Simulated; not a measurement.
An input:

```yaml
crystal:
  lattice:
    - [-1.3942485114, 1.3942485114, 1.3942485114]
    - [1.3942485114, -1.3942485114, 1.3942485114]
    - [1.3942485114, 1.3942485114, -1.3942485114]
  atoms:
    - { symbol: Cr, position: [0.0, 0.0, 0.0] }
hamiltonian:
  xc: lda
  pseudopotentials:
    kind: paw
    paw:
      Cr: "pseudopotentials/Cr.paw"
basis:
  ecutwfc: 420
  fft_grid_basis: typed
kpoints:
  mp_grid: { grid: [16, 16, 16], shift: [0, 0, 0] }
magnetization:
  spin_polarized: false
scf:
  occupations: { method: gaussian, width: 1.0 }
  lower_state_search: "off"
output:
  stress: true
```

Terminal output

```
Warning: the record states the generating functional pbe (its physics header spells it `PBE`), which answers neither for hamiltonian.xc's functional nor for the lda family's — results may be inconsistent (PPs are generated against a specific XC)
Engine: dft, aarch64-unknown-linux-gnu
Pseudopotentials: kind: paw
Pseudopotential: Cr, paw, valence charge 14, recommended cutoff 420 eV (normal) 
Functional definition: SPW92
  exchange = slater_x
  correlation = pw_c
Crystal: 1 atoms, lattice volume = 10.841 Å³
Basis set: ecut = 420 eV, 201 PW (Γ)
Bands: 11, of which v1, the nominal top of the filled ones, is band 7 counted from 1 (6 counted from 0)
Symmetry: 48 space group operations
Space group: Im-3m (ITA 229), of the structure as read, at distance tolerance 2.2e-5 Å
k-points: 145 of 4096
Non-local potential: Cr, projectors of the file, l = 0: 3, l = 1: 2, l = 2: 3, l = 3: 1
PAW form: soft (Blöchl's): semilocal exchange-correlation on the pseudo side does not see the compensation charge
PAW frozen core: Cr, regenerated for the run's functional, and the local potential with it (the file was generated under x = pbe(κ = 0.804, μ = 0.2195149727645171), c = pbe(β = 0.06672455060314922))
PAW one-centre angular grid: Cr, 590 points (default); XC on 64 Gauss nodes
Initial density: superposition of atomic densities (neutral atoms: chi_scale 0, normalization atom), corrected by the library's trained network
Initial wavefunctions: pseudopotential atomic-orbital guess
Functional: x = slater, c = lda
SCF iter   1: F=—  HF=-3323.277262 eV  |F-HF|=—  |Δ(HF+E_count)|=         —  Δρ=1.19e-2  dr2=4.53e-3  ethr=1.77e-3  ⟨swp⟩=2.6  Hψ=6677  notcnv=0
SCF iter   2: F=—  HF=-3323.276380 eV  |F-HF|=—  |Δ(HF+E_count)|=   8.82e-4  Δρ=6.04e-3  dr2=8.89e-4  ethr=3.23e-5  ⟨swp⟩=1.0  Hψ=2755  notcnv=0
SCF iter   3: F=—  HF=-3323.276347 eV  |F-HF|=—  |Δ(HF+E_count)|=   3.28e-5  Δρ=3.09e-3  dr2=6.99e-4  ethr=6.35e-6  ⟨swp⟩=2.1  Hψ=2702  notcnv=0
SCF iter   4: F=—  HF=-3323.276132 eV  |F-HF|=—  |Δ(HF+E_count)|=   2.14e-4  Δρ=1.61e-4  dr2=1.33e-6  ethr=4.99e-6  ⟨swp⟩=2.7  Hψ=2500  notcnv=0
SCF iter   5: F=—  HF=-3323.276129 eV  |F-HF|=—  |Δ(HF+E_count)|=   3.53e-6  Δρ=5.43e-6  dr2=8.24e-10  ethr=9.51e-9  ⟨swp⟩=2.1  Hψ=2176  notcnv=0
SCF iter   6: F=-3323.276129 eV  HF=-3323.276129 eV  |F-HF|=3.18e-11  |Δ(HF+E_count)|=  7.63e-10  Δρ=1.26e-6  dr2=6.89e-11  ethr=5.89e-12  ⟨swp⟩=1.0  Hψ=4995  notcnv=0
SCF 1 converged in 6 iterations: F = -3323.276129 eV  dr2 = 6.89e-11
SCF converged after 6 iterations
Free energy (F): -3323.276129 eV
Harris-Foulkes:  -3323.276129 eV  (|F-HF|=3.18e-11)
Internal energy: -3322.780023 eV  (E = F + TS)
E sigma→0 (E₀):  -3323.028076 eV
Entropy (-TS):   -0.496106 eV (-496.106 meV/atom)
Fermi energy:    20.476905 eV
--- Per-component energies (eV) ---
  E_band       = -125.211739
  E_kinetic    = 346.041831
  E_local      = -1125.828081  (includes V_loc(G=0)·N_el)
  E_nonlocal   = 84.243740
  E_hartree    = 495.574460
  E_xc         = -139.886574
  E_vxc        = -179.466238  (∫ρ·V_xc dr)
  E_paw        = -1141.596279  (= ΣΔE_a)
  E_vpaw       = -241.352590  (= ΣTr[D̂ρ^β])
  E_aug_tail   = 0.000318  (compensation charges beyond the density's cutoff)
  E_ewald      = -1841.694563
  E_core_change = 0.365125  (= ΣΔE_core)
  E_smearing   = -0.496106  (= −TS)
  E_closure    = 0.000000  (closes the sum)
  Σ components = -3323.276129   (vs F -3323.276129, Δ=0.00e0)
--- Stress (GPa, compression-positive) ---
        4.329586      -0.000000       0.000000
        0.000000       4.329586      -0.000000
        0.000000       0.000000       4.329586
  P = ⅓ Tr σ = 4.3296 GPa (43.296 kbar)
```

Command:

```sh
dft run input.yaml --threads 2 --pin off --max-ram 5120MiB --backend cpu --events-out ev --progress --plain --runs-dir out
```

On 2 threads of Arm Neoverse V1 (shared host) this took about 0.79 s of wall time and 1.4 s of CPU time, with 0.27 GiB at the peak.
